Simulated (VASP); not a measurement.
# ZrSe2 in VASP: further runs

One slab, ZrSe2, is run at these levels: PBE+D3(BJ); tasks: single point.

Program: VASP 6.6.1. These are calculated values, not measurements. Logs are shortened: lines on timing, memory, paths and dates and some standing lists are left out, and cuts for length are marked.

## (1) The slab as given

The cell holds a slab with vacuum, 3 atoms: a = 3.755 Å, b = 3.755 Å, c = 32.000 Å, α = 90.00°, β = 90.00°, γ = 120.00°.

The cell was built by a generator and needn't be a form met in nature.

## (2) Single point, PBE+D3(BJ)

File INCAR:

```
  PREC = Accurate
  ENCUT = 520
  EDIFF = 1E-6
  ISMEAR = 0
  SIGMA = 0.02
  LREAL = False
  LASPH = True
  NELM = 60
  ALGO = Fast
  ISIF = 2
  LWAVE = False
  LCHARG = True
  LDIPOL = True
  IDIPOL = 3
  DIPOL = 0.5 0.5 0.500
  GGA = PE
  IVDW = 12
  LELF = True
  LVHAR = True
  LVACPOTAV = True
  NBANDS = 19
```

File KPOINTS:

```
Automatic mesh
0
Gamma
  12 12 1
```

File POSCAR:

```
ZrSe2
1.0
    3.7545595177      0.0000000000      0.0000000000
   -1.8772797589      3.2515439223      0.0000000000
    0.0000000000      0.0000000000     32.0000000000
Zr Se
1 2
Direct
    0.0000000000      0.0000000000      0.5000000000
    0.3333333333      0.6666666667      0.5498066495
    0.6666666667      0.3333333333      0.4501933505
```

Potentials or basis: VASP PAW PBE potentials, release 64 (Zr_sv, Se).

Launch:

```bash
cat potpaw_PBE.64/Zr_sv/POTCAR potpaw_PBE.64/Se/POTCAR > POTCAR
mpirun -np 1 vasp_std > vasp.out
```

OUTCAR:

```text
PREC = Accurate
   ENCUT = 520
   EDIFF = 1E-6
   ISMEAR = 0
   LREAL = False
   LASPH = True
   NELM = 60
   ISIF = 2
   GGA = PE
   IVDW = 12
 IVDW          = 12

 ion  position               nearest neighbor table
   1  0.000  0.000  0.500-   2 2.69   3 2.69   2 2.69   3 2.69   3 2.69   2 2.69
   2  0.333  0.667  0.550-   1 2.69   1 2.69   1 2.69
   3  0.667  0.333  0.450-   1 2.69   1 2.69   1 2.69

  LATTYP: Found a hexagonal cell.
 ALAT       =     3.7545595177
 C/A-ratio  =     8.5229704974

  Lattice vectors:

 A1 = (   3.7545595177,   0.0000000000,   0.0000000000)
 A2 = (  -1.8772797589,   3.2515439223,   0.0000000000)
 A3 = (   0.0000000000,   0.0000000000,  32.0000000000)

Analysis of symmetry for initial positions (statically):
=====================================================================
 Subroutine PRICEL returns:
 Original cell was already a primitive cell.

 Routine SETGRP: Setting up the symmetry group for a
 hexagonal supercell.

 Subroutine GETGRP returns: Found 12 space group operations
 (whereof 12 operations were pure point group operations)
 out of a pool of 24 trial point group operations.

The static configuration has the point symmetry D_3d.

Analysis of symmetry for dynamics (positions and initial velocities):
=====================================================================
 Subroutine PRICEL returns:
 Original cell was already a primitive cell.

 Routine SETGRP: Setting up the symmetry group for a
 hexagonal supercell.

 Subroutine GETGRP returns: Found 12 space group operations
 (whereof 12 operations were pure point group operations)
 out of a pool of 24 trial point group operations.

The dynamic configuration has the point symmetry D_3d.

 Subroutine INISYM returns: Found 12 space group operations
 (whereof 12 operations are pure point group operations),
 and found     1 'primitive' translations

----------------------------------------------------------------------------------------

                                     Primitive cell

  volume of cell :     390.6597

  direct lattice vectors                    reciprocal lattice vectors
     3.754559518  0.000000000  0.000000000     0.266342828  0.153773103  0.000000000
    -1.877279759  3.251543922  0.000000000     0.000000000  0.307546207  0.000000000
     0.000000000  0.000000000 32.000000000     0.000000000  0.000000000  0.031250000

  length of vectors
     3.754559518  3.754559518 32.000000000     0.307546207  0.307546207  0.031250000

  position of ions in fractional coordinates (direct lattice)
     0.000000000  0.000000000  0.500000000
     0.333333333  0.666666667  0.549806649
     0.666666667  0.333333333  0.450193351

  ion indices of the primitive-cell ions
   primitive index   ion index
                 1           1
                 2           2
                 3           3

----------------------------------------------------------------------------------------

 KPOINTS: Automatic mesh

Automatic generation of k-mesh.
 Grid dimensions read from file:
 generate k-points for:   12   12    1

 Generating k-lattice:

  Cartesian coordinates                     Fractional coordinates (reciprocal lattice)
     0.022195236  0.012814425  0.000000000     0.083333333  0.000000000  0.000000000
     0.000000000  0.025628851  0.000000000     0.000000000  0.083333333  0.000000000
     0.000000000  0.000000000  0.031250000     0.000000000  0.000000000  1.000000000

  Length of vectors
     0.025628851  0.025628851  0.031250000

  Shift w.r.t. Gamma in fractional coordinates (k-lattice)
     0.000000000  0.000000000  0.000000000

 Subroutine IBZKPT returns following result:
 ===========================================

 Found     19 irreducible k-points:

 Following reciprocal coordinates:
            Coordinates               Weight
  0.000000  0.000000  0.000000      1.000000
  0.083333  0.000000  0.000000      6.000000
  0.166667  0.000000  0.000000      6.000000
  0.250000  0.000000  0.000000      6.000000
  0.333333 -0.000000  0.000000      6.000000
  0.416667  0.000000  0.000000      6.000000
[... 11 lines left out ...]
  0.333333  0.250000  0.000000     12.000000
  0.333333  0.333333  0.000000      2.000000
   k-points           NKPTS =     19   k-points in BZ     NKDIM =     19   number of bands    NBANDS=     19
   number of dos      NEDOS =    301   number of ions     NIONS =      3
   total plane-waves  NPLWV = 188160
   dimension x,y,z NGX =    28 NGY =   28 NGZ =  240
   dimension x,y,z NGXF=    56 NGYF=   56 NGZF=  480
   ions per type =               1   2
   NGX,Y,Z   is equivalent  to a cutoff of  12.40, 12.40, 12.47 a.u.
   NGXF,Y,Z  is equivalent  to a cutoff of  24.80, 24.80, 24.94 a.u.
 SYSTEM =  unknown system
   PREC   = accura    normal or accurate (medium, high low for compatibility)
   ISTART =      0    job   : 0-new  1-cont  2-samecut
   ICHARG =      2    charge: 1-file 2-atom 10-const
   ISPIN  =      1    spin polarized calculation?
   LNONCOLLINEAR =      F non collinear calculations
   LSORBIT =      F    spin-orbit coupling
   LASPH  =      T    aspherical Exc in radial PAW
   ENCUT  =  520.0 eV  38.22 Ry    6.18 a.u.   6.98  6.98 59.50*2*pi/ulx,y,z
   NELM   =     60;   NELMIN=  2; NELMDL= -5     # of ELM steps
   EDIFF  = 0.1E-05   stopping-criterion for ELM
   LREAL  =      F    real-space projection
   EDIFFG = 0.1E-04   stopping-criterion for IOM
   NSW    =      0    number of steps for IOM
   IBRION =     -1    ionic relax: 0-MD 1-quasi-New 2-CG
   NFREE  =      0    steps in history (QN), initial steepest desc. (CG)
   ISIF   =      2    stress and relaxation
   ISYM   =      2    0-nonsym 1-usesym 2-fastsym
   POTIM  = 0.5000    time-step for ionic-motion
   TEBEG  =    0.0;   TEEND  =   0.0 temperature during run
   PSTRESS=    0.0 pullay stress
   NELECT =      24.0000    total number of electrons
   NUPDOWN=      -1.0000    fix difference up-down
   EMIN   =  10.00;   EMAX   =-10.00  energy-range for DOS
   EFERMI =   0.00;   METHOD = LEGACY
   ISMEAR =     0;   SIGMA  =   0.02  broadening in eV -4-tet -1-fermi 0-gaus
   EFERMI_NEDOS =   21; number of points for ismear=-14 and -15
   IALGO  =     68    algorithm
   IMIX   =      4    mixing-type and parameters
     AMIX     =   0.40;   BMIX     =  1.00
     AMIX_MAG =   1.60;   BMIX_MAG =  1.00
  volume/ion in A,a.u.               =     130.22       878.77
  Fermi-wavevector in a.u.,A,eV,Ry     =   0.645970  1.220706  5.677402  0.417277
  Thomas-Fermi vector in A             =   1.713800
   LORBIT       =      0    0 simple, 1 ext, 2 COOP (PROOUT), +10 PAW based schemes
   GGA     = PE    functional components
   LHFCALC =     F    Hartree Fock is set to
   AEXX    =    0.0000 exact exchange contribution
   IVDW    =    12    specifies the selected vdW correction
   LEPSILON=     F    determine dielectric tensor
   LRPA    =     F    only Hartree local field effects (RPA)
 non-spin polarized calculation
 RMM-DIIS sequential band-by-band and
 Gauss-broadening in eV      SIGMA  =   0.02
  energy-cutoff  :      520.00
  volume of cell :      390.66
 maximum number of plane-waves:     10585
 NGX is ok and might be reduce to    28
   NGX = 13   NGY = 13   NGZ =119

 dipolmoment           0.000000      0.000000      0.000000 electrons x Angstroem

 number of electron      23.9999997 magnetization

 dipolmoment           0.000000      0.000000     -0.000000 electrons x Angstroem

 Free energy of the ion-electron system (eV)
  ---------------------------------------------------
  ext. energy  EPLUGINS =         0.00000000
  ---------------------------------------------------
  free energy    TOTEN  =       -19.58495770 eV

  energy without entropy =      -19.58495770  energy(sigma->0) =      -19.58495770

 E-fermi :  -3.3775     XC(G=0):  -2.1969

 val. band max:       -3.5891202050   @ k =   0.0000   0.0000   0.0000
 cond. band min:      -3.2105684544   @ k =   0.5000   0.0000   0.0000
 fundamental gap:      0.3785517506
 Fermi energy:        -3.3775448563

 k-point     1 :       0.0000    0.0000    0.0000
  band No.  band energies     occupation
      1     -53.0363      2.00000
      2     -31.0833      2.00000
      3     -30.9683      2.00000
      4     -30.9683      2.00000
      5     -16.6286      2.00000
      6     -15.7435      2.00000
[... 11 lines left out ...]
     18       1.5459      0.00000
     19       1.7763      0.00000

 k-point     2 :       0.0833    0.0000    0.0000
  band No.  band energies     occupation
      1     -53.0354      2.00000
      2     -31.0801      2.00000
      3     -30.9819      2.00000
      4     -30.9712      2.00000
      5     -16.5655      2.00000
      6     -15.7397      2.00000
[... 11 lines left out ...]
     18       1.1612      0.00000
     19       1.7193      0.00000

 k-point     3 :       0.1667    0.0000    0.0000
  band No.  band energies     occupation
      1     -53.0329      2.00000
      2     -31.0715      2.00000
      3     -31.0189      2.00000
      4     -30.9792      2.00000
      5     -16.3891      2.00000
      6     -15.7282      2.00000
[... 11 lines left out ...]
     18       1.7120      0.00000
     19       2.0462      0.00000

 k-point     4 :       0.2500    0.0000    0.0000
  band No.  band energies     occupation
      1     -53.0294      2.00000
      2     -31.0709      2.00000
      3     -31.0576      2.00000
      4     -30.9901      2.00000
      5     -16.1419      2.00000
      6     -15.7043      2.00000
[... 11 lines left out ...]
     18       2.2665      0.00000
     19       2.5421      0.00000

 k-point     5 :       0.3333   -0.0000    0.0000
  band No.  band energies     occupation
      1     -53.0260      2.00000
      2     -31.1191      2.00000
      3     -31.0467      2.00000
      4     -31.0010      2.00000
      5     -15.9160      2.00000
      6     -15.6378      2.00000
[... 11 lines left out ...]
     18       2.4036      0.00000
     19       3.1369      0.00000

 k-point     6 :       0.4167    0.0000    0.0000
  band No.  band energies     occupation
      1     -53.0234      2.00000
      2     -31.1548      2.00000
      3     -31.0379      2.00000
      4     -31.0090      2.00000
      5     -15.8214      2.00000
      6     -15.5005      2.00000
[... 11 lines left out ...]
     18       1.9948      0.00000
     19       2.5495      0.00000

 k-point     7 :       0.5000    0.0000    0.0000
  band No.  band energies     occupation
      1     -53.0225      2.00000
      2     -31.1678      2.00000
      3     -31.0347      2.00000
      4     -31.0119      2.00000
      5     -15.8040      2.00000
      6     -15.4283      2.00000
[... 11 lines left out ...]
     18       1.7936      0.00000
     19       2.3932      0.00000

 k-point     8 :       0.0833    0.0833    0.0000
  band No.  band energies     occupation
      1     -53.0337      2.00000
      2     -31.0742      2.00000
      3     -31.0066      2.00000
      4     -30.9774      2.00000
      5     -16.4455      2.00000
      6     -15.7323      2.00000
[... 146 lines left out ...]
 k-point    15 :       0.3333    0.1667    0.0000
  band No.  band energies     occupation
      1     -53.0225      2.00000
      2     -31.1416      2.00000
      3     -31.0402      2.00000
      4     -31.0334      2.00000
      5     -15.7154      2.00000
      6     -15.5273      2.00000
[... 11 lines left out ...]
     18       2.9409      0.00000
     19       3.2841      0.00000

 k-point    16 :       0.4167    0.1667    0.0000
  band No.  band energies     occupation
      1     -53.0217      2.00000
      2     -31.1502      2.00000
      3     -31.0439      2.00000
      4     -31.0322      2.00000
      5     -15.7052      2.00000
      6     -15.4601      2.00000
[... 11 lines left out ...]
     18       2.8271      0.00000
     19       3.1393      0.00000

 k-point    17 :       0.2500    0.2500    0.0000
  band No.  band energies     occupation
      1     -53.0225      2.00000
      2     -31.1290      2.00000
      3     -31.0524      2.00000
      4     -31.0341      2.00000
      5     -15.6335      2.00000
      6     -15.6126      2.00000
[... 11 lines left out ...]
     18       3.5118      0.00000
     19       3.6308      0.00000

 k-point    18 :       0.3333    0.2500    0.0000
  band No.  band energies     occupation
      1     -53.0213      2.00000
      2     -31.1304      2.00000
      3     -31.0720      2.00000
      4     -31.0308      2.00000
      5     -15.6159      2.00000
      6     -15.5108      2.00000
[... 11 lines left out ...]
     18       3.5674      0.00000
     19       3.7031      0.00000

 k-point    19 :       0.3333    0.3333    0.0000
  band No.  band energies     occupation
      1     -53.0208      2.00000
      2     -31.1052      2.00000
      3     -31.1052      2.00000
      4     -31.0294      2.00000
      5     -15.5421      2.00000
      6     -15.5421      2.00000
[... 11 lines left out ...]
     18       3.6704      0.00000
     19       4.6897      0.00000

------------------------ aborting loop because EDIFF is reached ----------------------------------------

 Edisp (eV)   -0.81867

 E8    (eV) :    -0.3929

  FORCE on cell =-STRESS in cart. coord.  units (eV):
  Direction    XX          YY          ZZ          XY          YZ          ZX
  --------------------------------------------------------------------------------------
  -------------------------------------------------------------------------------------
  Total       0.04044     0.04044     0.04396    -0.00000     0.00000    -0.00000
  in kB       0.16587     0.16587     0.18027    -0.00000     0.00000    -0.00000
  external pressure =        0.17 kB  Pullay stress =        0.00 kB

 VOLUME and BASIS-vectors are now :
 -----------------------------------------------------------------------------
  energy-cutoff  :      520.00
  volume of cell :      390.66
      direct lattice vectors                 reciprocal lattice vectors
     3.754559518  0.000000000  0.000000000     0.266342828  0.153773103  0.000000000
    -1.877279759  3.251543922  0.000000000     0.000000000  0.307546207  0.000000000
     0.000000000  0.000000000 32.000000000     0.000000000  0.000000000  0.031250000

 POSITION                                       TOTAL-FORCE (eV/Angst)
 -----------------------------------------------------------------------------------
      0.00000      0.00000     16.00000        -0.000000      0.000000      0.000000
     -0.00000      2.16770     17.59381         0.000000      0.000000      0.017983
      1.87728      1.08385     14.40619        -0.000000     -0.000000     -0.017983
 -----------------------------------------------------------------------------------
    total drift:                               -0.000000      0.000000     -0.000000

  FREE ENERGIE OF THE ION-ELECTRON SYSTEM (eV)
  ---------------------------------------------------
  free  energy   TOTEN  =       -20.4036248027 eV

  energy  without entropy=      -20.4036248027  energy(sigma->0) =      -20.40362480

 vacuum level on the upper side and lower side of the slab         1.930         1.930
```

It took 9.2 min on 1 thread of Intel Xeon Platinum 8488C (Sapphire Rapids), shared host; peak memory 0.53 GiB.

What came out:

* Free energy: -20.4036 eV
* Largest force: 0.018 eV/Å
* Band gap on the k mesh: 0.38 eV, indirect (least direct gap 1.10 eV)
* Dispersion energy per atom: -0.273 eV
* Ionisation potential of the upper face: 5.52 eV

Forces in eV/Å, atoms in the order of the input:
```
Zr   0.000  0.000  0.000
Se   0.000  0.000  0.018
Se   0.000  0.000 -0.018
```

Levels at points of the mesh, in eV from the valence-band top:
| k point | band 8 | band 9 | band 10 | band 11 | band 12 | band 13 | band 14 | band 15 | band 16 | band 17 |
| --- | --- | --- | --- | --- | --- | --- | --- | --- | --- | --- |
| (0.00, 0.00, 0.00) | -2.51 | -2.51 | -1.25 | 0.00 | 0.00 | 1.10 | 1.10 | 1.62 | 4.48 | 4.49 |
| (0.50, 0.00, 0.00) | -3.25 | -2.65 | -2.48 | -1.58 | -1.06 | 0.38 | 2.65 | 3.04 | 4.77 | 5.32 |

## (3) Single point, PBE+D3(BJ)

This run uses another cell than the first one, of 130.87 Å³/atom, 1.005 times its volume.

File INCAR:

```
PREC = Accurate
ENCUT = 520
EDIFF = 1E-7
ISMEAR = 0
SIGMA = 0.02
LREAL = F
LASPH = T
NELM = 100
ALGO = Fast
ISIF = 2
LWAVE = F
LCHARG = F
LDIPOL = T
IDIPOL = 3
DIPOL = 0.5 0.5 0.500
GGA = PE
IVDW = 12
NBANDS = 19
```

KPOINTS is that of step 2.

File POSCAR:

```
ZrSe2
1.0
    3.7638796007      0.0000000000      0.0000000000
   -1.8819398004      3.2596153510      0.0000000000
    0.0000000000      0.0000000000     32.0000000000
Zr Se
1 2
Direct
    0.0000000000      0.0000000000      0.5000000000
    0.3333333333      0.6666666667      0.5496059148
    0.6666666667      0.3333333333      0.4503940852
```

Potentials or basis: VASP PAW PBE potentials, release 64 (Zr_sv, Se).

Launch:

```bash
cat potpaw_PBE.64/Zr_sv/POTCAR potpaw_PBE.64/Se/POTCAR > POTCAR
mpirun -np 1 vasp_std > vasp.out
```

Run time: 12 min. Hardware: 1 thread of Intel Xeon Platinum 8488C (Sapphire Rapids), shared host; peak memory 0.55 GiB.

The run converged. Its results:

* Free energy: -20.4032 eV
* Largest force: 0.041 eV/Å
* Band gap on the k mesh: 0.42 eV, indirect (least direct gap 1.11 eV)
* Dispersion energy per atom: -0.272 eV

Forces in eV/Å, atoms in the order of the input:
```
Zr   0.000  0.000  0.000
Se   0.000  0.000  0.041
Se   0.000  0.000 -0.041
```

Levels at points of the mesh, in eV from the valence-band top:
| k point | band 8 | band 9 | band 10 | band 11 | band 12 | band 13 | band 14 | band 15 | band 16 | band 17 |
| --- | --- | --- | --- | --- | --- | --- | --- | --- | --- | --- |
| (0.00, 0.00, 0.00) | -2.52 | -2.52 | -1.21 | 0.00 | 0.00 | 1.11 | 1.11 | 1.66 | 4.50 | 4.50 |
| (0.50, 0.00, 0.00) | -3.22 | -2.62 | -2.48 | -1.55 | -1.06 | 0.42 | 2.64 | 3.02 | 4.78 | 5.33 |

## (4) Single point, PBE+D3(BJ)

This run uses another cell than the first one, of 130.87 Å³/atom, 1.005 times its volume.

File INCAR:

```
ALGO     = Fast           # electronic algorithm
DIPOL    = 0.5 0.5 0.500
EDIFF    = 1E-6           # SCF threshold, eV
ENCUT    = 520            # plane-wave cutoff, eV
GGA      = PE             # functional
IDIPOL   = 3            
ISIF     = 2              # what is computed and relaxed
ISMEAR   = 0              # smearing method
IVDW     = 12             # dispersion correction
LASPH    = T              # aspherical terms in the spheres
LCHARG   = F              # write CHGCAR
LDIPOL   = T            
LREAL    = F              # projectors in reciprocal space
LWAVE    = F              # write WAVECAR
NBANDS   = 19             # bands
NELM     = 100            # most SCF steps
PREC     = Accurate       # precision mode
SIGMA    = 0.1            # smearing width, eV
```

File KPOINTS:

```
k-points
0
Gamma
  6 6 1
```

POSCAR is that of step 3.

Launch:

```bash
cat potpaw_PBE.64/Zr_sv/POTCAR potpaw_PBE.64/Se/POTCAR > POTCAR
mpirun -np 1 vasp_std > vasp.out
```

Run time: 1.8 min. Hardware: 1 thread of Intel Xeon Platinum 8488C (Sapphire Rapids), shared host; peak memory 0.46 GiB.

Results (log left out):

```
Free energy                : -20.3820 eV
Largest force              : 0.024 eV/Å
Band gap on the k mesh     : 0.40 eV, indirect (least direct gap 1.09 eV)
Dispersion energy per atom : -0.272 eV
```

Forces on the atoms (eV/Å):
```
Zr   0.000  0.000  0.000
Se   0.000  0.000  0.024
Se   0.000  0.000 -0.024
```

Levels at points of the mesh, in eV from the valence-band top:
```
           k point  band 10  band 11  band 12  band 13  band 14  band 15
(0.00, 0.00, 0.00)    -1.21     0.00     0.00     1.09     1.09     1.64
(0.50, 0.00, 0.00)    -2.48    -1.55    -1.06     0.40     2.62     3.00
```

(Part 1 of 2 ends here.)
